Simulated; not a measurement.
# PrSb: what a guessed cell relaxes into

The task: take a trial cell of PrSb to zero force and stress.

Program: an electronic-structure code. Level of theory: DFT PBE, scalar-relativistic, plane waves, PAW; 4f electrons in the core of a trivalent norm-conserving potential. These are calculated values, not measurements.

## Step 1: The system as given

Symmetry: P4/mmm, No. 123, tetragonal system. Conventional cell: a = 4.932 Å, b = 4.932 Å, c = 2.668 Å, α = 90.00°, β = 90.00°, γ = 90.00°. Around Pr (site symmetry 4/mmm) lie 2 Pr at 2.67 Å. Sb (site symmetry 4/mmm) is surrounded by 2 Sb at 2.67 Å.

As a file:

```cif
data_structure
_symmetry_space_group_name_H-M 'P4/mmm'
_symmetry_Int_Tables_number 123
_cell_length_a 4.9324
_cell_length_b 4.9324
_cell_length_c 2.6679
_cell_angle_alpha 90.000
_cell_angle_beta 90.000
_cell_angle_gamma 90.000
_cell_volume 64.91
loop_
_atom_site_label
_atom_site_type_symbol
_atom_site_symmetry_multiplicity
_atom_site_Wyckoff_symbol
_atom_site_fract_x
_atom_site_fract_y
_atom_site_fract_z
_atom_site_occupancy
Pr1 Pr 1 c 0.50000 0.50000 0.00000 1
Sb1 Sb 1 a 0.00000 0.00000 0.00000 1
```

A structure generator made this guess: random cell by space group and Wyckoff sites (P4/mmm, No. 123). The dimensions are guesses.

## Step 2: A first look at the guess

input.yaml

```yaml
crystal:
  lattice:
    - [4.93235352, 0.0, 0.0]
    - [0.0, 4.93235352, 0.0]
    - [0.0, 0.0, 2.66790385]
  atoms:
    - { symbol: Pr, position: [0.5, 0.5, 0.0] }
    - { symbol: Sb, position: [0.0, 0.0, 0.0] }
basis:
  ecutwfc: 660
kpoints:
  mp_grid: { grid: [4, 4, 6] }
hamiltonian:
  xc: pbe
  pseudopotentials:
    kind: paw
    paw: { Pr: "pseudopotentials/pbe/nc/lanthanide_3plus/Pr.nc.paw" }
scf:
  occupations: { method: gaussian, width: 0.1 }
  lower_state_search: "off"
output:
  forces: true
  stress: true
  eigenvalues: true
```

The run is started by

```
dft run input.yaml --threads 1 --pin off --max-ram 2560MiB --backend cpu --events-out ev --progress --plain --runs-dir out
```

Log, shortened:

```text
[...]
SCF converged after 9 iterations
Free energy (F): -7486.160607 eV
[...]
E sigma→0 (E₀):  -7486.152582 eV
Entropy (-TS):   -0.016049 eV (-8.025 meV/atom)
Fermi energy:    10.686225 eV
[...]
--- Forces (eV/Å), atoms counted from 1 ---
  atom   1  Pr     0.00000000    -0.00000000     0.00000000
  atom   2  Sb     0.00000000     0.00000000     0.00000000
[...]
--- Stress (GPa, compression-positive) ---
       -8.442304       0.000000       0.000000
        0.000000      -8.442304       0.000000
        0.000000       0.000000      41.637384
  P = ⅓ Tr σ = 8.2509 GPa (82.509 kbar)
--- Band table (eV; the first three rows and the last of 24) ---
  k-point 0: bands = ["-26.7461", "-18.6696", "-18.1817", "-18.1689", "-18.1340", "-18.1340", "-8.5246", "-8.5246", "-5.1742", "-0.8126", "8.1468", "8.1468", "9.4456", "9.4794", "10.7091", "10.9788", "18.3756"]
[...]
```

Run time: 7.3 s. Hardware: 1 thread of Intel Xeon at 2.50GHz (Skylake/Cascade Lake), shared host; peak memory 0.37 GiB.

The probe gives pressure 8.3 GPa, largest force 0.00 eV/Å, gap on this mesh none (metal). A guess like this is first relaxed loosely on the coarse mesh.

## Step 3: Coarse relaxation

Edit input.yaml of step 2 so:

```diff
@@ -24 +24,6 @@
   eigenvalues: true
+relax:
+  adjacent_minimum: "off"
+  f_tol: 0.04
+  max_steps: 70
+  cell: { stress_tol: 0.4 }
```

The run is started by

```
dft run input.yaml --threads 1 --pin off --max-ram 2560MiB --backend cpu --events-out ev --progress --plain --runs-dir out
```

Log:

```text
Warning: RAYON_NUM_THREADS=1 ignored (pool sized by the plan → 1); use --threads N
Pr: read from a norm-conserving record beside PAW files; such a site has no one-centre terms, and under a hybrid no exact exchange with its core (scaled_semilocal), whatever hamiltonian.pseudopotentials.frozen_core_exchange says
Engine: dft, x86_64-unknown-linux-gnu
Pseudopotentials: kind: paw
Pseudopotential: Pr, nc, valence charge 11, recommended cutoff 653.07327 eV (normal), <dir>
Pseudopotential: Sb, paw, valence charge 15, recommended cutoff 420 eV (normal), Sb.paw
Functional definition: PBE
  parameter kappa = 0.804
  parameter beta = 0.06672455060314922
  exchange = pbe_x(kappa = kappa, mu = beta*pi^2/3)
  correlation = pbe_c(beta = beta)
Crystal: 2 atoms, lattice volume = 64.905 Å³
Basis set: ecut = 660 eV, 2535 PW (Γ), exchange–correlation on 90×90×48 points (8 copies of the dense FFT grid, shifted against one another)
Bands: 17, of which v1, the nominal top of the filled ones, is band 13 counted from 1 (12 counted from 0)
Symmetry: 16 space group operations
Space group: P4/mmm (ITA 123), of the structure as read, at distance tolerance 4.0e-5 Å
k-points: 24 of 96
Non-local potential: Pr, projectors of the file, l = 0: 2, l = 1: 2, l = 2: 2, l = 3: 1
Non-local potential: Sb, projectors of the file, l = 0: 2, l = 1: 2, l = 2: 2, l = 3: 2
PAW form: soft (Blöchl's): semilocal exchange-correlation on the pseudo side does not see the compensation charge
PAW one-centre angular grid: Sb, 590 points (default); XC on 64 Gauss nodes
Initial density: superposition of atomic densities (chi_scale 0.1, normalization cell, long waves kept (reshape's long-wave potential 0.00 eV rms))
Initial wavefunctions: pseudopotential atomic-orbital guess
Functional: x = pbe(κ = 0.804, μ = 0.2195149727645171), c = pbe(β = 0.06672455060314922)
SCF iter   1: F=—  HF=-7490.645618 eV  |F-HF|=—  |Δ(HF+E_count)|=         —  Δρ=9.46e-2  dr2=2.55e1  ethr=3.10e-3  ⟨swp⟩=5.8  Hψ=2232  notcnv=0
preconditioner: auto → none  [metal: Δε(μ)=0.043 eV  Ē_g=5.227 eV  σ=0.100 eV  W_gap=0.24  n_scr=8 (ndim 8)  ℏωp=13.0 eV  f_vac=0.000  D(μ)=2.29/eV (n_scr^D=10)  sad-step TF]
SCF iter   2: F=—  HF=-7486.772596 eV  |F-HF|=—  |Δ(HF+E_count)|=    3.87e0  Δρ=3.40e-2  dr2=3.41e0  ethr=3.10e-3  ⟨swp⟩=3.1  Hψ=1038  notcnv=0  defer=2
SCF iter   3: F=—  HF=-7486.221760 eV  |F-HF|=—  |Δ(HF+E_count)|=   5.51e-1  Δρ=1.31e-2  dr2=2.36e-1  ethr=3.10e-3  ⟨swp⟩=3.1  Hψ=812  notcnv=0  defer=4
SCF iter   4: F=—  HF=-7486.164413 eV  |F-HF|=—  |Δ(HF+E_count)|=   5.73e-2  Δρ=5.20e-3  dr2=1.88e-2  ethr=9.06e-4  ⟨swp⟩=2.2  Hψ=695  notcnv=0  defer=4
SCF iter   5: F=—  HF=-7486.160841 eV  |F-HF|=—  |Δ(HF+E_count)|=   3.57e-3  Δρ=1.26e-3  dr2=8.62e-4  ethr=7.22e-5  ⟨swp⟩=2.0  Hψ=551  notcnv=0  defer=4
SCF iter   6: F=—  HF=-7486.160617 eV  |F-HF|=—  |Δ(HF+E_count)|=   2.24e-4  Δρ=3.53e-4  dr2=1.10e-4  ethr=3.31e-6  ⟨swp⟩=2.0  Hψ=720  notcnv=0  defer=4
SCF iter   7: F=—  HF=-7486.160611 eV  |F-HF|=—  |Δ(HF+E_count)|=   6.46e-6  Δρ=9.66e-5  dr2=1.15e-5  ethr=4.22e-7  ⟨swp⟩=2.5  Hψ=596  notcnv=0  defer=4
SCF iter   8: F=—  HF=-7486.160607 eV  |F-HF|=—  |Δ(HF+E_count)|=   4.02e-6  Δρ=2.54e-5  dr2=5.48e-7  ethr=4.42e-8  ⟨swp⟩=2.0  Hψ=478  notcnv=0  defer=4
SCF iter   9: F=-7486.160607 eV  HF=-7486.160607 eV  |F-HF|=6.45e-9  |Δ(HF+E_count)|=   1.32e-7  Δρ=5.98e-6  dr2=1.68e-8  ethr=3.85e-10  ⟨swp⟩=7.2  Hψ=2271  notcnv=0
SCF 1 converged in 9 iterations: F = -7486.160607 eV  dr2 = 1.68e-8
relax step   1: F+E_penalty+E_count = -7486.16060660 eV  Δ(F+E_penalty+E_count) = +0.000e0 eV  max|allowed force component| = 1.578e-30 eV/Å  Δτ_max = 0.0000 Å  P = +8.251 GPa  Ω = 64.905 Å³  (9 SCF iters, dr2 threshold 1.00e-7 eV, accepted)
Crystal: 2 atoms, lattice volume = 66.501 Å³
Basis set: ecut = 660 eV, 2583 PW (Γ), exchange–correlation on 90×90×48 points (8 copies of the dense FFT grid, shifted against one another)
Initial density: handed on by an earlier stage of this run
Initial wavefunctions: those handed on with the density
iter 1 solved again at ethr=1.58e-3 eV; its pass at ethr=3.10e-3 eV (dr2=4.10e-1 eV) is discarded
SCF iter   1: F=—  HF=-7486.970129 eV  |F-HF|=—  |Δ(HF+E_count)|=         —  Δρ=1.33e-2  dr2=4.12e-1  ethr=1.58e-3  ⟨swp⟩=1.0  Hψ=2957  notcnv=0
preconditioner: auto → none  [insulator: Δε(μ)=0.128 eV  Ē_g=6.074 eV  σ=0.100 eV  W_gap=0.59  n_scr=10 (ndim 8)  ℏωp=12.9 eV  f_vac=0.000  D(μ)=1.15/eV (n_scr^D=4)  ε∞_Penn≈5.5]
SCF iter   2: F=—  HF=-7486.989084 eV  |F-HF|=—  |Δ(HF+E_count)|=   1.90e-2  Δρ=1.38e-2  dr2=5.84e-1  ethr=1.58e-3  ⟨swp⟩=3.5  Hψ=749  notcnv=0
SCF iter   3: F=—  HF=-7486.880149 eV  |F-HF|=—  |Δ(HF+E_count)|=   1.09e-1  Δρ=2.48e-3  dr2=6.42e-3  ethr=1.58e-3  ⟨swp⟩=2.6  Hψ=691  notcnv=0  defer=4
SCF iter   4: F=—  HF=-7486.878310 eV  |F-HF|=—  |Δ(HF+E_count)|=   1.84e-3  Δρ=6.93e-4  dr2=4.01e-4  ethr=2.47e-5  ⟨swp⟩=2.0  Hψ=645  notcnv=0  defer=4
SCF iter   5: F=—  HF=-7486.878240 eV  |F-HF|=—  |Δ(HF+E_count)|=   6.96e-5  Δρ=1.79e-4  dr2=1.45e-5  ethr=1.54e-6  ⟨swp⟩=2.0  Hψ=657  notcnv=0  defer=4
SCF iter   6: F=—  HF=-7486.878241 eV  |F-HF|=—  |Δ(HF+E_count)|=   9.90e-7  Δρ=5.02e-5  dr2=9.28e-7  ethr=5.57e-8  ⟨swp⟩=2.0  Hψ=528  notcnv=0  defer=4
SCF iter   7: F=-7486.878241 eV  HF=-7486.878241 eV  |F-HF|=1.89e-9  |Δ(HF+E_count)|=   2.62e-7  Δρ=6.26e-6  dr2=1.76e-8  ethr=7.69e-10  ⟨swp⟩=7.8  Hψ=2163  notcnv=0
SCF 2 converged in 7 iterations: F = -7486.878241 eV  dr2 = 1.76e-8
relax step   2: F+E_penalty+E_count = -7486.87824126 eV  Δ(F+E_penalty+E_count) = -7.176e-1 eV  max|allowed force component| = 5.128e-30 eV/Å  Δτ_max = 0.0000 Å  P = +2.588 GPa  Ω = 66.501 Å³  energy of the carried Pulay correction = -1.758e-5 eV  (7 SCF iters, dr2 threshold 2.00e-7 eV, accepted)
Crystal: 2 atoms, lattice volume = 63.070 Å³
Basis set: ecut = 660 eV, 2417 PW (Γ), exchange–correlation on 90×90×48 points (8 copies of the dense FFT grid, shifted against one another)
iter 1 solved again at ethr=4.57e-4 eV; its pass at ethr=3.10e-3 eV (dr2=1.19e-1 eV) is discarded
SCF iter   1: F=—  HF=-7487.509610 eV  |F-HF|=—  |Δ(HF+E_count)|=         —  Δρ=9.86e-3  dr2=1.20e-1  ethr=4.57e-4  ⟨swp⟩=1.0  Hψ=3008  notcnv=0
preconditioner: auto → Kerker (q_TF=auto, 2.354 Å⁻¹)  [metal: Δε(μ)=0.079 eV  Ē_g=6.074 eV  σ=0.100 eV  W_gap=0.41  n_scr=10 (ndim 8)  ℏωp=13.2 eV  f_vac=0.000  D(μ)=1.06/eV (n_scr^D=4)]
SCF iter   2: F=—  HF=-7487.484086 eV  |F-HF|=—  |Δ(HF+E_count)|=   2.55e-2  Δρ=6.25e-3  dr2=4.95e-2  ethr=4.57e-4  ⟨swp⟩=1.0  Hψ=408  notcnv=0
SCF iter   3: F=—  HF=-7487.468116 eV  |F-HF|=—  |Δ(HF+E_count)|=   1.60e-2  Δρ=1.18e-3  dr2=8.88e-4  ethr=1.90e-4  ⟨swp⟩=2.2  Hψ=690  notcnv=0
SCF iter   4: F=—  HF=-7487.468238 eV  |F-HF|=—  |Δ(HF+E_count)|=   1.22e-4  Δρ=3.94e-4  dr2=2.56e-4  ethr=3.41e-6  ⟨swp⟩=2.2  Hψ=701  notcnv=0
SCF iter   5: F=—  HF=-7487.468175 eV  |F-HF|=—  |Δ(HF+E_count)|=   6.26e-5  Δρ=1.20e-4  dr2=2.19e-5  ethr=9.84e-7  ⟨swp⟩=1.8  Hψ=536  notcnv=0
SCF iter   6: F=—  HF=-7487.468172 eV  |F-HF|=—  |Δ(HF+E_count)|=   3.11e-6  Δρ=3.00e-5  dr2=7.98e-7  ethr=8.43e-8  ⟨swp⟩=2.5  Hψ=636  notcnv=0
SCF iter   7: F=-7487.468172 eV  HF=-7487.468172 eV  |F-HF|=1.42e-8  |Δ(HF+E_count)|=   9.75e-8  Δρ=7.70e-6  dr2=4.91e-8  ethr=7.69e-10  ⟨swp⟩=7.1  Hψ=2022  notcnv=0
SCF 3 converged in 7 iterations: F = -7487.468172 eV  dr2 = 4.91e-8
relax step   3: F+E_penalty+E_count = -7487.46817237 eV  Δ(F+E_penalty+E_count) = -5.899e-1 eV  max|allowed force component| = 5.522e-30 eV/Å  Δτ_max = 0.0000 Å  P = +2.689 GPa  Ω = 63.070 Å³  energy of the carried Pulay correction = +3.700e-5 eV  (7 SCF iters, dr2 threshold 2.00e-7 eV, accepted)
[... from here on, the SCF cycles and remarks between the steps are left out ...]
relax step   4: F+E_penalty+E_count = -7487.66666839 eV  Δ(F+E_penalty+E_count) = -1.985e-1 eV  max|allowed force component| = 1.381e-30 eV/Å  Δτ_max = 0.0000 Å  P = +4.477 GPa  Ω = 61.820 Å³  energy of the carried Pulay correction = +6.085e-5 eV  (6 SCF iters, dr2 threshold 2.00e-7 eV, accepted)
relax step   5: F+E_penalty+E_count = -7487.80230006 eV  Δ(F+E_penalty+E_count) = -1.356e-1 eV  max|allowed force component| = 6.163e-30 eV/Å  Δτ_max = 0.0000 Å  P = +2.845 GPa  Ω = 64.899 Å³  energy of the carried Pulay correction = +2.101e-5 eV  (6 SCF iters, dr2 threshold 2.00e-7 eV, accepted)
relax step   6: F+E_penalty+E_count = -7487.89154457 eV  Δ(F+E_penalty+E_count) = -8.924e-2 eV  max|allowed force component| = 3.648e-30 eV/Å  Δτ_max = 0.0000 Å  P = +1.392 GPa  Ω = 67.557 Å³  energy of the carried Pulay correction = -1.099e-5 eV  (7 SCF iters, dr2 threshold 2.00e-7 eV, accepted)
relax step   7: F+E_penalty+E_count = -7487.93435718 eV  Δ(F+E_penalty+E_count) = -4.281e-2 eV  max|allowed force component| = 7.839e-30 eV/Å  Δτ_max = 0.0000 Å  P = -0.006 GPa  Ω = 69.993 Å³  energy of the carried Pulay correction = -3.831e-5 eV  (7 SCF iters, dr2 threshold 2.00e-7 eV, accepted)
relax step   8: F+E_penalty+E_count = -7487.93581704 eV  Δ(F+E_penalty+E_count) = -1.460e-3 eV  max|allowed force component| = 6.311e-30 eV/Å  Δτ_max = 0.0000 Å  P = +0.002 GPa  Ω = 70.233 Å³  energy of the carried Pulay correction = -3.982e-5 eV  (5 SCF iters, dr2 threshold 2.00e-7 eV, accepted)
relax step   9: F+E_penalty+E_count = -7487.97067852 eV  Δ(F+E_penalty+E_count) = -3.486e-2 eV  max|allowed force component| = 3.168e-30 eV/Å  Δτ_max = 0.0000 Å  P = +0.557 GPa  Ω = 70.233 Å³  stress off target by 1.13e0 GPa  SCF on the basis re-selected at this cell (its energy is not comparable with the rows above)  (6 SCF iters)
relax step  10: F+E_penalty+E_count = -7487.97403777 eV  Δ(F+E_penalty+E_count) = -3.359e-3 eV  max|allowed force component| = 4.585e-30 eV/Å  Δτ_max = 0.0000 Å  P = +0.172 GPa  Ω = 71.079 Å³  energy of the carried Pulay correction = -1.221e-5 eV  (5 SCF iters, dr2 threshold 2.00e-7 eV, accepted)
iter 1 solved again at ethr=3.03e-7 eV; its pass at ethr=3.10e-3 eV (dr2=7.89e-5 eV) is discarded
SCF iter   1: F=—  HF=-7487.974047 eV  |F-HF|=—  |Δ(HF+E_count)|=         —  Δρ=9.56e-6  dr2=7.39e-8  ethr=3.03e-7  ⟨swp⟩=3.6  Hψ=3315  notcnv=0
eigensolver tolerance schedule: the retry pair's looser diagonalisation over-reported the residual by 1066.06 of it (diagonalisation noise at 0.12 of the residual, at the tolerance the schedule requests for it); recorded, not acted on — ethr = c·dr2/N_el stays at c = 1.0e-1
preconditioner: auto → Resta (q_TF=auto, 2.307 Å⁻¹)  ε∞=6.0  [insulator: Δε(μ)=0.278 eV  Ē_g=5.592 eV  σ=0.100 eV  W_gap=0.65  n_scr=18 (ndim 8)  ℏωp=12.5 eV  f_vac=0.000  D(μ)=1.13/eV (n_scr^D=4)  ε∞_Penn≈6.0]
SCF iter   2: F=—  HF=-7487.974048 eV  |F-HF|=—  |Δ(HF+E_count)|=   1.37e-6  Δρ=6.08e-6  dr2=3.40e-8  ethr=2.84e-10  ⟨swp⟩=2.5  Hψ=799  notcnv=0
SCF iter   3: F=—  HF=-7487.974048 eV  |F-HF|=—  |Δ(HF+E_count)|=   1.75e-8  Δρ=1.28e-6  dr2=1.66e-9  ethr=1.31e-10  ⟨swp⟩=2.0  Hψ=526  notcnv=0
SCF iter   4: F=-7487.974048 eV  HF=-7487.974048 eV  |F-HF|=5.37e-11  |Δ(HF+E_count)|=  3.76e-10  Δρ=5.59e-7  dr2=1.78e-10  ethr=4.92e-12  ⟨swp⟩=5.8  Hψ=1750  notcnv=0
SCF 11 converged in 4 iterations: F = -7487.974048 eV  dr2 = 1.78e-10
relax step  11: F+E_penalty+E_count = -7487.97404826 eV  Δ(F+E_penalty+E_count) = -1.049e-5 eV  max|allowed force component| = 4.881e-30 eV/Å  Δτ_max = 0.0000 Å  P = +0.171 GPa  Ω = 71.079 Å³  stress off target by 3.26e-1 GPa  SCF on the basis re-selected at this cell (its energy is not comparable with the rows above)  (4 SCF iters)
basis re-selected at this cell: Δ(F+E_penalty+E_count) = -1.049e-5 eV, ΔP = -0.001 GPa vs the last step (what re-selecting the basis moved, of the pressure what is left beyond the Pulay correction that the steps carried, after the strain that the cell walked since its last selection, with what the two solves' SCF thresholds leave and, on support functions, any second-order correction that the steps lacked; it is no measure of the basis error at this ecutwfc). This SCF's stress stands 3.26e-1 GPa from its target on what of the cell is left free (relax.cell.stress_tol is 4.00e-1 GPa) and its largest allowed force component is 4.88e-30 eV/Å (relax.f_tol is 4.00e-2 eV/Å): within both
SCF converged after 4 iterations
Free energy (F): -7487.974048 eV
Harris-Foulkes:  -7487.974048 eV  (|F-HF|=5.37e-11)
Internal energy: -7487.968406 eV  (E = F + TS)
E sigma→0 (E₀):  -7487.971227 eV
Entropy (-TS):   -0.005642 eV (-2.821 meV/atom)
Fermi energy:    9.348173 eV
--- Per-component energies (eV) ---
  E_band       = -255.903558
  E_kinetic    = 440.193678
  E_local      = -2217.187783  (includes V_loc(G=0)·N_el)
  E_nonlocal   = 425.027960
  E_hartree    = 930.939924
  E_xc         = -371.318410
  E_vxc        = -270.096156  (∫ρ·V_xc dr)
  E_paw        = -4576.046326  (= ΣΔE_a)
  E_vpaw       = -495.721175  (= ΣTr[D̂ρ^β])
  E_aug_tail   = -0.000000  (compensation charges beyond the density's cutoff)
  E_ewald      = -2119.577449
  E_smearing   = -0.005642  (= −TS)
  E_closure    = -0.000000  (closes the sum)
  Σ components = -7487.974048   (vs F -7487.974048, Δ=0.00e0)
--- Forces (eV/Å), atoms counted from 1 ---
  atom   1  Pr     0.00000000     0.00000000     0.00000000
  atom   2  Sb    -0.00000000    -0.00000000     0.00000000
  max |Σ_I F_I| component: 9.17e-30 eV/Å
--- Stress (GPa, compression-positive) ---
        0.093958       0.000000       0.000000
        0.000000       0.093958       0.000000
        0.000000       0.000000       0.326439
  P = ⅓ Tr σ = 0.1715 GPa (1.715 kbar)
--- Band table (eV; the first three rows and the last of 24) ---
  k-point 0: bands = ["-27.4424", "-19.2233", "-19.1417", "-19.1417", "-19.0459", "-19.0143", "-9.3360", "-9.3360", "-9.0294", "-0.4515", "8.2114", "8.6987", "8.7581", "8.7581", "10.8920", "11.8132", "12.2116"]
  k-point 1: bands = ["-27.4232", "-19.2128", "-19.1447", "-19.1447", "-19.0457", "-19.0140", "-9.3120", "-9.3120", "-9.2562", "-0.1985", "8.5292", "8.9044", "8.9429", "8.9429", "10.6893", "11.0160", "12.1319"]
  k-point 2: bands = ["-27.3845", "-19.1916", "-19.1505", "-19.1505", "-19.0451", "-19.0134", "-9.6793", "-9.2636", "-9.2636", "0.4279", "7.0101", "9.3988", "9.3988", "9.4010", "10.7612", "10.7612", "11.2884"]
  k-point 23: bands = ["-27.3575", "-19.1812", "-19.1542", "-19.1542", "-19.0409", "-19.0085", "-9.8522", "-9.3336", "-9.3336", "1.2105", "6.8017", "8.5072", "8.5072", "8.6445", "8.6445", "12.8275", "13.0638"]
--- Relaxed structure (9 steps of the walk, 9 accepted, 2 SCFs on fresh bases) ---
  F+E_penalty+E_count = -7487.97404826 eV   max|allowed force component| = 4.881e-30 eV/Å   (the final SCF, on the basis selected at the relaxed cell)
  cell:  # Å, volume = 71.0788 Å³
    - [4.485122426941357, 2.511486021422334e-33, 0.0]
    - [2.511486021422334e-33, 4.485122426941357, 0.0]
    - [0.0, 0.0, 3.533390521915494]
  atoms:
    - { symbol: Pr, position: [0.5, 0.5, 0.0] }
    - { symbol: Sb, position: [-3.9695114772101885e-35, -1.1439514343546788e-36, 0.0] }
```

Run time: 80 s. Hardware: 1 thread of Intel Xeon at 2.50GHz (Skylake/Cascade Lake), shared host; peak memory 0.4 GiB.

Step by step:

| step | E - E(step 1) (eV/cell) | largest force component (eV/Å) | pressure (GPa) | volume (Å³) |
| --- | --- | --- | --- | --- |
| 1 | 0.0000 | 0.0000 | 8.25 | 64.91 |
| 2 | -0.7176 | 0.0000 | 2.59 | 66.50 |
| 3 | -1.3076 | 0.0000 | 2.69 | 63.07 |
| 4 | -1.5061 | 0.0000 | 4.48 | 61.82 |
| 5 | -1.6417 | 0.0000 | 2.85 | 64.90 |
| 6 | -1.7309 | 0.0000 | 1.39 | 67.56 |
| 7 | -1.7738 | 0.0000 | -0.01 | 69.99 |
| 8 | -1.7752 | 0.0000 | 0.00 | 70.23 |
| 9 | -1.8101 | 0.0000 | 0.56 | 70.23 |
| 10 | -1.8134 | 0.0000 | 0.17 | 71.08 |
| 11 | -1.8134 | 0.0000 | 0.17 | 71.08 |

Step 1 is the start. Steps 9, 11 each repeat the geometry before them on a plane-wave basis chosen anew, so the energy can jump there without any move.

|  | before | after | change |
| --- | --- | --- | --- |
| a (Å) | 4.932 | 4.485 | -9.1 % |
| b (Å) | 4.932 | 4.485 | -9.1 % |
| c (Å) | 2.668 | 3.533 | +32.4 % |
| volume (Å³/atom) | 32.45 | 35.54 | +9.5 % |
| shortest distance (Å) | 2.668 | 3.171 | +18.9 % |
| space group (0.01 Å) | P4/mmm | P4/mmm | same |

The run keeps the 16 symmetry operations of the start, so it could not have lowered the symmetry.

[end of part 1 of 2]
